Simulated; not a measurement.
Level of theory: DFT PBE, scalar-relativistic, plane waves, PAW. All cells share a 420 eV cutoff and Γ-centred k meshes spaced at most about 0.3 Å⁻¹ (about 0.25 or finer for metals, 2π included). No spin polarisation.

Each guess is relaxed in cell and atoms at zero pressure, on a coarse mesh first where it starts far from rest and then on a converged one. The steps can't lower the symmetry of the start, but it can rise. Energies are static (0 K, no zero-point motion).

Two unrelaxed guesses for Li3Si2N:

A.

```yaml
crystal:
  lattice:
    - [2.18959, -3.34929, 0.00000]
    - [2.18959, 3.34929, 0.00000]
    - [0.00000, 0.00000, 6.22323]
  atoms:
    - { symbol: Li, position: [0.00000, 0.00000, 0.26992] }
    - { symbol: Li, position: [0.00000, 0.00000, 0.73008] }
    - { symbol: Li, position: [0.50000, 0.50000, 0.50000] }
    - { symbol: Si, position: [0.87385, 0.12615, 0.00000] }
    - { symbol: Si, position: [0.12615, 0.87385, 0.00000] }
    - { symbol: N, position: [0.50000, 0.50000, 0.00000] }
```

B.

```yaml
crystal:
  lattice:
    - [2.29413, 1.32451, 4.05284]
    - [-2.29413, 1.32451, 4.05284]
    - [0.00000, -2.64903, 4.05284]
  atoms:
    - { symbol: Li, position: [0.50000, 0.00000, 0.00000] }
    - { symbol: Li, position: [0.00000, 0.50000, 0.00000] }
    - { symbol: Li, position: [0.00000, 0.00000, 0.50000] }
    - { symbol: Si, position: [0.61741, 0.61741, 0.61741] }
    - { symbol: Si, position: [0.38259, 0.38259, 0.38259] }
    - { symbol: N, position: [0.00000, 0.00000, 0.00000] }
```

Question: Which guess leads to the lower structure, and by how much?

Answer: A ends lower, by 169 meV/atom. A: Cmmm at 15.2 Å³/atom → Cmmm at 16.2 Å³/atom; B: R-3m at 12.3 Å³/atom → R-3m at 11.8 Å³/atom. Counting Li or Si atoms around N (for each partner element, those within 1.25 times its shortest distance or 1.15 times the sum of covalent radii, where it is the nearest in units of that sum or under 1.3; a plus sign parts groups by distance over the sum of covalent radii), the end of A has N 2+6 and the end of B has N 6. The end of A holds Si–Si chains (shortest 2.41 Å); the end of B holds Si–Si pairs (shortest 2.36 Å). End of A. Conventional cell: a = 4.623 Å, b = 8.187 Å, c = 5.140 Å. Around Li on a site of symmetry mm2 lie 1 Li at 2.30 Å, 2 N at 2.58 Å, 2 Si at 2.64 Å and 3 Li at 2.71–2.84 Å; Si is surrounded by 1 N at 1.71 Å, 2 Si at 2.41 Å, 2 Li at 2.64 Å and 6 Li at 3.09–3.10 Å; N is surrounded by 2 Si at 1.71 Å and 6 Li at 2.57–2.58 Å; 1 more site not described. End of B. Conventional cell: a = 5.057 Å, c = 9.595 Å. Li has 2 N at 2.17 Å, 2 Si at 2.49 Å, 4 Li at 2.53 Å and 4 Si at 2.79 Å; Si is surrounded by 1 Si at 2.36 Å, 3 Li at 2.49 Å, 6 Li at 2.79 Å, 3 N at 2.95 Å and 3 Si at 3.04 Å; N is surrounded by 6 Li at 2.17 Å and 6 Si at 2.95 Å.

Ends held by symmetry can be saddle points. Neither end is the lowest form computed: that has space group R-3m (No. 166) and lies 89 meV/atom below the better end. Some candidate types were left out of the draw beforehand, so a known form may be missing.
